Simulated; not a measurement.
Molecular dynamics on a 1×1×1 supercell (4 atoms) of SnGeTe₂ (ordering on rocksalt), relaxed with r2SCAN. Forces come from r2SCAN: a Nosé-Hoover thermostat at fixed volume, 100 K, steps of 1 fs. Computed, non-magnetic; the trajectory is short and the cell small, so nothing here is a converged average. The structure comes from a prototype and may be hypothetical.

```yaml
crystal:
  lattice:
    - [2.1809661044, 1.2591813675, 7.147925825]
    - [-2.1809661044, 1.2591813675, 7.147925825]
    - [0.0, -2.5183627349, 7.147925825]
  atoms:
    - { symbol: Ge, position: [1.0, 0.0, 0.0] }
    - { symbol: Sn, position: [0.5, 0.5, 0.5] }
    - { symbol: Te, position: [0.2557924941, 0.2557924941, 0.2557924941] }
    - { symbol: Te, position: [0.7442075059, 0.7442075059, 0.7442075059] }
kpoints:
  mp_grid: { grid: [4, 4, 4] }
hamiltonian:
  xc: r2scan
scf:
  occupations: { method: fermi_dirac, width: 0.02 }
md:
  ensemble: nvt_nose_hoover
  temperature: 100
  timestep: 1.0
  n_steps: 20
  initial_velocities: maxwell_boltzmann
  seed: 3344
```

Command: `dft run input.yaml --threads 4 --pin off --max-ram 3686MiB --backend cpu --events-out ev --progress --plain --runs-dir out`. Wall time 2.9 min on 4 threads of Intel(R) Xeon(R) Processor @ 2.50GHz (Skylake/Cascade Lake), with other jobs on the host; peak host memory 0.82 GiB.

| step | t (fs) | T (K) | free energy F from step 0 (meV/atom) | kinetic energy (meV/atom) | largest force (eV/Å) |
| --- | --- | --- | --- | --- | --- |
| 0 | 0 | 100 | 0.0 | 9.7 | 0.03 |
| 1 | 1 | 100 | 0.0 | 9.7 | 0.03 |
| 2 | 2 | 100 | 0.0 | 9.7 | 0.03 |
| 3 | 3 | 100 | 0.0 | 9.7 | 0.03 |
| 4 | 4 | 100 | 0.0 | 9.7 | 0.04 |
| 5 | 5 | 100 | 0.0 | 9.7 | 0.04 |
| 6 | 6 | 100 | 0.0 | 9.7 | 0.04 |
| 7 | 7 | 100 | 0.0 | 9.7 | 0.05 |
| 8 | 8 | 100 | 0.0 | 9.7 | 0.05 |
| 9 | 9 | 100 | 0.0 | 9.7 | 0.06 |
| 10 | 10 | 100 | 0.0 | 9.7 | 0.06 |
| 11 | 11 | 99 | 0.0 | 9.6 | 0.07 |
| 12 | 12 | 99 | 0.1 | 9.6 | 0.07 |
| 13 | 13 | 99 | 0.1 | 9.6 | 0.08 |
| 14 | 14 | 99 | 0.1 | 9.6 | 0.09 |
| 15 | 15 | 99 | 0.1 | 9.6 | 0.09 |
| 16 | 16 | 99 | 0.1 | 9.6 | 0.10 |
| 17 | 17 | 99 | 0.1 | 9.6 | 0.10 |
| 18 | 18 | 99 | 0.1 | 9.6 | 0.11 |
| 19 | 19 | 98 | 0.2 | 9.5 | 0.12 |
| 20 | 20 | 98 | 0.2 | 9.5 | 0.12 |

The temperature goes from 100 K to 98 K in 20 fs. By the last step the atoms have moved 0.03 Å in the root mean square, the drift of the whole cell taken out, 0.03 Å at most.

Positions (Å) and forces (eV/Å) at step 20:
```
Ge   2.174   1.234   7.134     0.095  -0.028   0.026
Sn   0.030   0.000  10.723    -0.020  -0.066  -0.072
Te  -0.006   0.023   5.493    -0.068  -0.026   0.031
Te  -0.018  -0.008  15.958    -0.008   0.120   0.015
```
